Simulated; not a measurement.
SiC:

```
Si C
1.0
     0.00000    2.41751    2.41751
     2.41751    0.00000    2.41751
     2.41751    2.41751    0.00000
Si C
1 1
Direct
  0.00000 0.00000 0.00000
  0.50000 0.50000 0.50000
```

The cell was built by a generator and needn't be a form met in nature.

* Program: an electronic-structure code
* Task: relaxation of cell and atoms
* Functional: LDA
* Potentials or basis: built-in PAW
* Cutoff: 420 eV (not typed: the program's choice for these potentials)
* k mesh: 10 × 10 × 10
* Occupations: fermi-dirac, width 0.05 eV
* Spin: no spin polarisation

At the start: volume 14.13 Å³/atom.

Where does the relaxation end?

It ends after 10 steps and the volume is 8.04 Å³/atom (-43.1 %); space group Fm-3m (No. 225, to 0.05 Å).

The path:
```tsv
step	energy change (eV)	largest force (eV/Å)	volume (Å³)
1	0.0000	0.0000	28.26
2	-1.0631	0.0000	24.32
3	-1.9925	0.0000	20.77
4	-2.6208	0.0000	17.58
5	-2.7148	0.0000	16.22
6	-2.7160	0.0000	16.09
7	-2.7159	0.0000	16.10
8	-2.7116	0.0000	16.10
9	-2.7117	0.0000	16.08
10	-2.7116	0.0000	16.08
```

Final structure:
```
Si C
1.0
     0.00000    2.00315    2.00315
     2.00315    0.00000    2.00315
     2.00315    2.00315    0.00000
Si C
1 1
Direct
  0.00000 0.00000 0.00000
  0.50000 0.50000 0.50000
```

Caveat: the volume moved by over 15 %; the plane-wave basis is chosen anew once the cell has moved, so the energies of steps on either side of that aren't comparable; the pressure holds a Pulay correction of +0.4 GPa for the finite cutoff; the PAW data sets come from PBE, with cores solved anew for the run's functional, which leaves a small shift of forces and pressure.

The LDA cell relaxation behind this (2 atoms in its input) needed 3.8 s on 2 threads of Arm Neoverse V2, with a peak memory of 0.28 GiB. The command was `dft run input.yaml --threads 2 --pin off --max-ram 5632MiB --backend cpu --events-out ev --progress --plain --runs-dir out`. The host was shared, so the time is rough. The program was a development build.
